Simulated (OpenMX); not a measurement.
**CuO: equation of state with PBE**

The system is CuO.

```
Cu O
1.0
     0.00000    2.32725    2.32725
     2.32725    0.00000    2.32725
     2.32725    2.32725    0.00000
Cu O
1 1
Direct
  0.00000 0.00000 0.00000
  0.25000 0.25000 0.25000
```

Measurements of this composition are mostly on another form, of space group No. 15.

| Quantity | Value |
| --- | --- |
| Program | OpenMX 3.8.5 |
| Task | equation of state |
| Functional | PBE |
| Potentials or basis | OpenMX 2013 PBE set, Cu6.0H-s2p2d1, O6.0-s2p2, fixed grid of 36 × 36 × 36 points |
| k mesh | 11 × 11 × 11 |
| Occupations | fermi-dirac, width 0.05 eV |
| Spin | no spin polarisation |

```yaml
Equilibrium_volume: "11.65 Å³/atom (rough: see the caveat)"
Bulk_modulus: 138 GPa (rough)
```

Energy against volume, from the lowest point:
```
volume (Å³/atom)  energy (meV/atom)
          11.848               0.00
          12.100               5.43
          12.353              14.75
          12.605              27.44
          12.857              42.70
          13.109              60.68
          13.361              80.97
```

Caveat: the transition metal has a single d function, too few for pressures, volumes and moments; the minimum lies near or beyond the end of the volumes run; volumes in these bases differ from converged ones by about 1 %, for some elements by several; the basis of atomic orbitals isn't converged, which shifts pressures, moduli and gaps; the run has no spin polarisation.
